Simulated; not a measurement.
Is this YB2 structure a true minimum?

The cell was reached from a generator's guess, though it ends in a space group that the Crystallography Open Database lists for this formula.

The calculation used DFT PBE, scalar-relativistic, plane waves, PAW. Plane waves to 420 eV, a k mesh through Γ of 18×18×12 on the computed 3-atom cell and Gaussian smearing (0.10 eV); no spin polarisation.

The cell below (3 atoms, space group P6/mmm (No. 191)) is relaxed within its symmetry.

```
Y B
1.0
     3.29486    0.00000    0.00000
    -1.64743    2.85343    0.00000
     0.00000    0.00000    3.85968
Y B
1 2
Direct
  0.00000 0.00000 0.50000
  0.33333 0.66667 0.00000
  0.66667 0.33333 0.00000
```

For the test a repeat of it with 6 atoms (edges 3.29, 3.86, 5.71 Å) was strained at random (σ = 1.5 % a component), the atoms were moved at random (σ = 0.05 Å), and all was relaxed again on a coarse 6×6×4 mesh (in the run’s order of axes) with 0.20 eV smearing, with no symmetry imposed.

The cell is a metal run without spin; a magnetic state may lie lower.

Problem. Does it come back?

Solution. It returns, within 1 meV/atom of the unmoved cell on that mesh and with the same symmetry when read at 0.1 Å. So it is stable against the distortions that fit this cell and that this random move excites. Modes that don't fit the cell aren't tested.

Wall times, where recorded: PBE single point (6 atoms), 3.2 s; PBE cell relaxation (2 runs, 3 to 6 atoms), 26 to 56 s each. They ran on one thread of Arm Neoverse V2. Launch command: `dft run input.yaml --threads 1 --pin off --max-ram 2048MiB --backend cpu --events-out ev --progress --plain --runs-dir out`. Each time covers all that its run computed. The hosts were shared, and the program was a development build.
